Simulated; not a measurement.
CsCl in the rocksalt structure, relaxed with r2SCAN: the symmetry is Fm-3m (No. 225, cubic); a = 7.005 Å in the conventional setting, 42.96 Å³ an atom. Cs has 6 Cl at 3.50 Å; Cl has 6 Cs at 3.50 Å. One-shot G0W0@PBE on a 4×4×4 mesh (contour deformation, no spin-orbit coupling), from a PBE gap of 4.925 eV over the mesh points (the G0W0 gap is indirect on the mesh); the number N of bands summed and the screening cutoff rise together. All values are calculated for a non-magnetic cell, which may be hypothetical.

```tsv
N	cutoff (eV)	1000/N	G0W0 gap (eV)
147	80	6.803	7.223
331	140	3.021	7.402
```

Problem. Lay a straight line in 1000/N through these rows.

Solution. The slope is -0.0473 eV per unit of 1000/N and the intercept 7.545 eV.

Problem. Predict the gap at N = 601 (210 eV).

Solution. 7.545 + (-0.0473) × 1.664 = 7.466 eV; the run gives 7.502 eV, +0.036 eV from the line.

Problem. With that run's result added, what limit do the last two rows suggest?

Solution. Their slope is (7.502 − 7.402)/(1.664 − 3.021) = -0.0737, which meets 1/N = 0 at 7.62 eV, against 7.545 eV from the first line. The slope steepens, so 1/N isn't yet asymptotic and the true limit probably lies higher still; the k mesh isn't extrapolated.

The runs are scalar-relativistic, without spin-orbit coupling.

Time and hardware: 3 timed runs behind this (inputs of 2 atoms) took 64 s to 10 min of wall time each, on 2 threads (processor not recorded). Launch command: `dft run input.yaml --threads 2 --pin off --max-ram 3686MiB --backend cpu --events-out ev --progress --plain --runs-dir out`. The program was a development build.
